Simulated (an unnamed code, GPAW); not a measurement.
## A script for Li₃As (GLLB-SC)

These are simulated results from GPAW 26.7.0, not measurements. The cell was built from a prototype and was relaxed with r2SCAN in plane waves (unnamed code). Not every such cell is a known phase. All runs are without spin polarisation.

The symmetry is Fm-3m (No. 225, cubic); a = 6.108 Å in the conventional setting, 14.24 Å³ an atom. Li has 4 Li at 2.64 Å and 4 As at 2.64 Å; Li has 8 Li at 2.64 Å and 6 As at 3.05 Å; As has 14 Li at 2.64–3.05 Å.

GLLB-SC is a model potential. Its fundamental gap is the Kohn-Sham gap plus a derivative discontinuity, which the script evaluates at the band edges among the listed k points. Its total energy isn't variational and serves nothing here.

run.py reads:

```python
import json
from ase import Atoms
from gpaw import GPAW, PW, FermiDirac

atoms = Atoms(['Li', 'Li', 'Li', 'As'],
              cell=[[0.0, 3.053857, 3.053857], [3.053857, 0.0, 3.053857], [3.053857, 3.053857, 0.0]],
              scaled_positions=[[0.25, 0.25, 0.25], [0.75, 0.75, 0.75], [0.5, 0.5, 0.5], [0.0, -0.0, -0.0]],
              pbc=True)
calc = GPAW(mode=PW(400), xc='GLLBSC', kpts={'size': (6, 6, 6), 'gamma': True},
            occupations=FermiDirac(0.02), maxiter=100, legacy_gpaw=True, txt='gpaw.txt')
atoms.calc = calc
res = {'energy': atoms.get_potential_energy(force_consistent=True)}
res['electrons'] = calc.get_number_of_electrons()
res['k'] = calc.get_ibz_k_points().tolist()
res['levels'] = [calc.get_eigenvalues(kpt=i).tolist() for i in range(len(res['k']))]
points = [[0.0, 0.0, 0.0], [0.5, 0.0, 0.5], [0.625, 0.25, 0.625], [0.375, 0.375, 0.75], [0.5, 0.5, 0.5], [0.5, 0.25, 0.75], [-0.067708, 0.0, 0.067708], [0.0, 0.5, 0.5]]
bands = calc.fixed_density(kpts=points, symmetry='off', nbands=round(res['electrons']) // 2 + 6, convergence={'bands': -2}, txt='bands.txt')
res['points'] = [bands.get_eigenvalues(kpt=i).tolist() for i in range(len(points))]
homo, lumo = bands.get_homo_lumo()
potential = calc.hamiltonian.xc.response.calculate_discontinuity_potential(homo, lumo)
res['discontinuity'] = bands.hamiltonian.xc.response.calculate_discontinuity(potential)
json.dump(res, open('results.json', 'w'))
print('free energy (eV):', round(res['energy'], 5))
```

Command: `python run.py`.

The log gpaw.txt, trimmed of paths, versions and times, then the last line on the terminal. An iter line gives the energy in eV and the logarithms of the changes of orbitals (plane waves alone) and density (c: converged):

```
___ ___ ___ _ _ _
 |   |   |_  | | | |

 | | | | | . | | | |

 |__ |  _|___|_____|  26.7.0
 |___|_|

Input parameters:
  kpts: {gamma: True,
         size: (6, 6, 6)}
  maxiter: 100
  mode: {ecut: 400.0,
         name: pw}
  occupations: {fixmagmom: False,
                name: fermi-dirac,
                width: 0.02}
  xc: GLLBSC

System changes: positions, numbers, cell, pbc, initial_charges, initial_magmoms

Initialize ...

species:
  Li:
    name:    Lithium
    Z:       3.0
    valence: 1
    core:    2
    charge:  0.0  # [|e|]
    compensation charges:
      type: gauss
      rc: 0.33  # [Å]
      lmax: 2
    cutoffs:
      filter: 1.91  # [Å]
      core: 2.55  # [Å]
    projectors
    | kind |    occ | energy [eV] | rcut [Å] |

    |------|--------|-------------|----------|

    |   2s |  1.000 |      -4.279 |    1.058 |

    |   2p |  0.000 |      -2.495 |    1.058 |

    |    s |        |      22.932 |    1.058 |

    Using partial waves for Li as LCAO basis

  As:
    name:    Arsenic
    Z:       33.0
    valence: 5
    core:    28
    charge:  0.0  # [|e|]
    compensation charges:
      type: gauss
      rc: 0.33  # [Å]
      lmax: 2
    cutoffs:
      filter: 1.87  # [Å]
      core: 2.96  # [Å]
    projectors
    | kind |    occ | energy [eV] | rcut [Å] |

    |------|--------|-------------|----------|

    |   4s |  2.000 |     -16.478 |    1.058 |

    |   4p |  3.000 |      -7.456 |    1.058 |

    |    s |        |      10.734 |    1.058 |

    |    p |        |      19.755 |    1.058 |

    |    d |        |       0.000 |    1.058 |

    Using partial waves for As as LCAO basis

Reference energy: -62061.136544  # eV

Spin-paired calculation

Convergence criteria:
 Maximum [total energy] change in last 3 cyles: 0.0005 eV / valence electron
 Maximum integral of absolute [dens]ity change: 0.0001 electrons / valence electron
 Maximum integral of absolute [eigenst]ate change: 4e-08 eV^2 / valence electron
 Maximum number of scf [iter]ations: 100
 (Square brackets indicate name in SCF output, whereas a 'c' in
 the SCF output indicates the quantity has converged.)

Symmetries present (total): 48

  ( 1  0  0)  ( 1  0  0)  ( 1  0  0)  ( 1  0  0)  ( 1  0 -1)  ( 1  0 -1)
  ( 1  0 -1)  ( 1 -1  0)  ( 0  1  0)  ( 0  0  1)  ( 1  0  0)  ( 1 -1  0)
  ( 1 -1  0)  ( 1  0 -1)  ( 0  0  1)  ( 0  1  0)  ( 1 -1  0)  ( 1  0  0)

  ( 1  0 -1)  ( 1  0 -1)  ( 1 -1  0)  ( 1 -1  0)  ( 1 -1  0)  ( 1 -1  0)
  ( 0  1 -1)  ( 0  0 -1)  ( 1  0  0)  ( 1  0 -1)  ( 0 -1  1)  ( 0 -1  0)
  ( 0  0 -1)  ( 0  1 -1)  ( 1  0 -1)  ( 1  0  0)  ( 0 -1  0)  ( 0 -1  1)

  ( 0  1  0)  ( 0  1  0)  ( 0  1  0)  ( 0  1  0)  ( 0  1 -1)  ( 0  1 -1)
  ( 1  0  0)  ( 0  1 -1)  ( 0  0  1)  (-1  1  0)  ( 1  0 -1)  ( 0  1  0)
  ( 0  0  1)  (-1  1  0)  ( 1  0  0)  ( 0  1 -1)  ( 0  0 -1)  (-1  1  0)

  ( 0  1 -1)  ( 0  1 -1)  ( 0  0  1)  ( 0  0  1)  ( 0  0  1)  ( 0  0  1)
  ( 0  0 -1)  (-1  1  0)  ( 1  0  0)  ( 0  1  0)  ( 0 -1  1)  (-1  0  1)
  ( 1  0 -1)  ( 0  1  0)  ( 0  1  0)  ( 1  0  0)  (-1  0  1)  ( 0 -1  1)

  ( 0  0 -1)  ( 0  0 -1)  ( 0  0 -1)  ( 0  0 -1)  ( 0 -1  1)  ( 0 -1  1)
  ( 1  0 -1)  ( 0  1 -1)  ( 0 -1  0)  (-1  0  0)  ( 1 -1  0)  ( 0  0  1)
[... 7 lines left out ...]
  ( 0  1  0)  ( 0  1 -1)  (-1  0  1)  (-1  0  0)  ( 0  0  1)  ( 0 -1  1)
  ( 0  1 -1)  ( 0  1  0)  (-1  0  0)  (-1  0  1)  ( 0 -1  1)  ( 0  0  1)

  (-1  0  1)  (-1  0  1)  (-1  0  0)  (-1  0  0)  (-1  0  0)  (-1  0  0)
  (-1  1  0)  (-1  0  0)  ( 0  0 -1)  ( 0 -1  0)  (-1  1  0)  (-1  0  1)
  (-1  0  0)  (-1  1  0)  ( 0 -1  0)  ( 0  0 -1)  (-1  0  1)  (-1  1  0)

216 k-points: 6 x 6 x 6 Monkhorst-Pack grid + [1/12,1/12,1/12]
16 k-points in the irreducible part of the Brillouin zone
       k-points in crystal coordinates                weights
   0:     0.00000000    0.00000000    0.00000000          1/216
   1:     0.16666667    0.16666667    0.00000000          6/216
   2:     0.16666667    0.16666667    0.16666667          8/216
   3:     0.33333333    0.16666667    0.16666667         12/216
   4:     0.33333333    0.33333333   -0.33333333         12/216
   5:     0.33333333    0.33333333    0.00000000          6/216
   6:     0.33333333    0.33333333    0.16666667         24/216
   7:     0.33333333    0.33333333    0.33333333          8/216
   8:     0.50000000    0.33333333   -0.33333333         24/216
   9:     0.50000000    0.33333333   -0.16666667         12/216
          ...
  15:     0.50000000    0.50000000    0.50000000          4/216

Wave functions: Plane wave expansion
  Cutoff energy: 400.000 eV
  Number of coefficients (min, max): 1013, 1056
  Pulay-stress correction: 0.000000 eV/Ang^3 (de/decut=0.000000)
  Using FFTW library
  ScaLapack parameters: grid=1x1, blocksize=None
  Wavefunction extrapolation:
    Improved wavefunction reuse through dual PAW basis

Occupation numbers: Fermi-Dirac:
  width: 0.0200  # eV

Eigensolver
   Davidson(niter=2)

Densities:
  Coarse grid: 20*20*20 grid
  Fine grid: 40*40*40 grid
  Total Charge: 0.000000

Density mixing:
  Method: separate
  Backend: msr1
  Linear mixing parameter: 0.05
  old densities: 10
  Width of damping distribution: 1.1
  Damping of long wavelength oscillations: 20

Hamiltonian:
  XC and Coulomb potentials evaluated on a 40*40*40 grid
  Using the GLLBSC Exchange-Correlation functional
  External potential:
    NoExternalPotential

XC parameters: GLLBSC functional being used consists of
  -----------------------------------------------------------------------
  | Weight | Module     | Description                                   |

  -----------------------------------------------------------------------
  |  1.000 | SCREENING  | GGA_X_PBE_SOL with 2 nearest neighbor stencil |

  |  1.000 | RESPONSE   | eps=0.0500 eV                                 |

  |  1.000 | XC         | GGA_C_PBE_SOL with 2 nearest neighbor stencil |

  -----------------------------------------------------------------------

Total number of cores used: 1

Number of atoms: 4
Number of atomic orbitals: 16
Number of bands in calculation: 9
Number of valence electrons: 8
Bands to converge: occupied

... initialized

Initializing position-dependent things.

Density initialized from atomic densities
Creating initial wave functions:
  9 bands from LCAO basis set
Positions:
   0 Li     1.526928    1.526928    1.526928    ( 0.0000,  0.0000,  0.0000)
   1 Li     4.580785    4.580785    4.580785    ( 0.0000,  0.0000,  0.0000)
   2 Li     3.053857    3.053857    3.053857    ( 0.0000,  0.0000,  0.0000)
   3 As     0.000000    0.000000    0.000000    ( 0.0000,  0.0000,  0.0000)

Unit cell:
           periodic     x           y           z      points  spacing
  1. axis:    yes    0.000000    3.053857    3.053857    20     0.1763
  2. axis:    yes    3.053857    0.000000    3.053857    20     0.1763
  3. axis:    yes    3.053857    3.053857    0.000000    20     0.1763

  Lengths:   4.318806   4.318806   4.318806
  Angles:   60.000000  60.000000  60.000000

Effective grid spacing dv^(1/3) = 0.1924

iter:   1   -10.260431
iter:   2   -12.812401   -1.30  -0.86
iter:   3   -12.953010   -2.30  -0.89
iter:   4   -13.559076   -1.82  -1.08
iter:   5   -13.629893   -3.34  -1.04
iter:   6   -13.908751   -2.45  -1.09
iter:   7   -13.798060   -3.54  -1.39
iter:   8   -13.707455   -3.53  -1.29
iter:   9   -13.703459   -2.97  -1.51
iter:  10   -13.709441   -4.55  -2.39
iter:  11   -13.702070   -4.97  -2.29
iter:  12   -13.710647   -5.03  -2.68
iter:  13   -13.709992   -6.40  -3.64
iter:  14   -13.710020c  -7.22  -3.99
iter:  15   -13.710370c  -7.98c -4.02c

Converged after 15 iterations.

Energy contributions relative to reference atoms: (reference = -62061.136544)

Kinetic:        +40.306072
Potential:      -35.430622
External:        +0.000000
XC:             -18.610027
Entropy (-ST):   -0.000000
Local:           +0.024207
SIC:             +0.000000
--------------------------
Free energy:    -13.710370
Extrapolated:   -13.710370

GLLBSC response reference energy: 2.71332 eV (from HOMO)

Showing only first 2 kpts
 Kpt  Band  Eigenvalues  Occupancy
  0     2      2.71319    2.00000
  0     3      2.71319    2.00000
  0     4      5.61289    0.00000
  0     5      6.90870    0.00000

  1     2      1.99873    2.00000
  1     3      1.99873    2.00000
  1     4      6.52055    0.00000
  1     5      6.94790    0.00000

Fermi level: 3.69643

Gap: 1.641 eV
Transition (v -> c):
  (s=0, k=0, n=3, [0.00, 0.00, 0.00]) -> (s=0, k=12, n=4, [0.50, 0.50, 0.00])
Direct/indirect transitions are different
Direct gap: 2.900 eV
Transition at: (s=0, k=0, n=3, [0.00, 0.00, 0.00])

free energy (eV): -13.71037
```

The gap in the log is over the mesh alone; results.json adds the listed points. GLLB-SC gives a gap of 2.49 eV (1.641 eV Kohn-Sham over the listed points plus 0.845 eV discontinuity). On the same cell, plane-wave PBE (unnamed code, 8×8×8 k points and the special points) gives a gap of 1.18 eV and r2SCAN a gap of 1.64 eV; on shared hosts these took about 2 and 5.6 core-seconds on the 4-atom cell. Semilocal gaps usually lie below measured ones.

Spin-orbit coupling is left out.
